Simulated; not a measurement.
Theory: DFT PBE, scalar-relativistic, plane waves, PAW. All cells share a 420 eV cutoff and Γ-centred k meshes spaced at most about 0.3 Å⁻¹ (about 0.25 or finer for metals, 2π included). No spin polarisation.

These are static total energies at zero pressure.

Two relaxed structures of Sn2GeSe2:

A.

```
CELL_PARAMETERS angstrom
5.68741 0.00000 0.00000
0.00000 5.68741 0.00000
0.00000 0.00000 5.44891
ATOMIC_POSITIONS crystal
Sn 0.00000 0.00000 0.50000
Sn 0.50000 0.50000 0.00000
Ge 0.50000 0.50000 0.50000
Se 0.50000 0.00000 0.50000
Se 0.00000 0.50000 0.50000
```

B.

```
CELL_PARAMETERS angstrom
3.90841 0.00000 0.00000
-1.95420 3.38478 0.00000
0.00000 0.00000 9.67722
ATOMIC_POSITIONS crystal
Sn 0.66667 0.33333 0.37391
Sn 0.33333 0.66667 0.62609
Ge 0.00000 0.00000 0.00000
Se 0.66667 0.33333 0.82637
Se 0.33333 0.66667 0.17363
```

Problem. Which form is favoured at zero pressure, and by what margin per atom?

Solution. B is lower, by 0.33 eV/atom. A has space group P4/mmm (No. 123), 35.3 Å³/atom and no gap on its mesh; B has space group P-3m1 (No. 164), 25.6 Å³/atom and no gap. Counting Ge or Se atoms around Sn (for each partner element, those within 1.25 times its shortest distance or 1.15 times the sum of covalent radii, where it is the nearest in units of that sum or under 1.3; a slash parts the counts of unlike sites), A has Sn 2/4 and B has Sn 3. The denser one is the lower, and pressure would at first widen the difference. In A, Sn on its first site has 4 Se at 2.84 Å; Ge has 2 Sn at 2.72 Å and 4 Se at 2.84 Å; Se is surrounded by 2 Ge at 2.84 Å and 2 Sn at 2.84 Å; 1 more site not described. In B, around Sn lie 3 Se at 2.97 Å and 3 Sn at 3.32 Å; Ge has 6 Se at 2.81 Å; Se has 3 Ge at 2.81 Å and 3 Sn at 2.97 Å. Both come from invented guesses.

Cells relaxed within their symmetry can be saddle points.
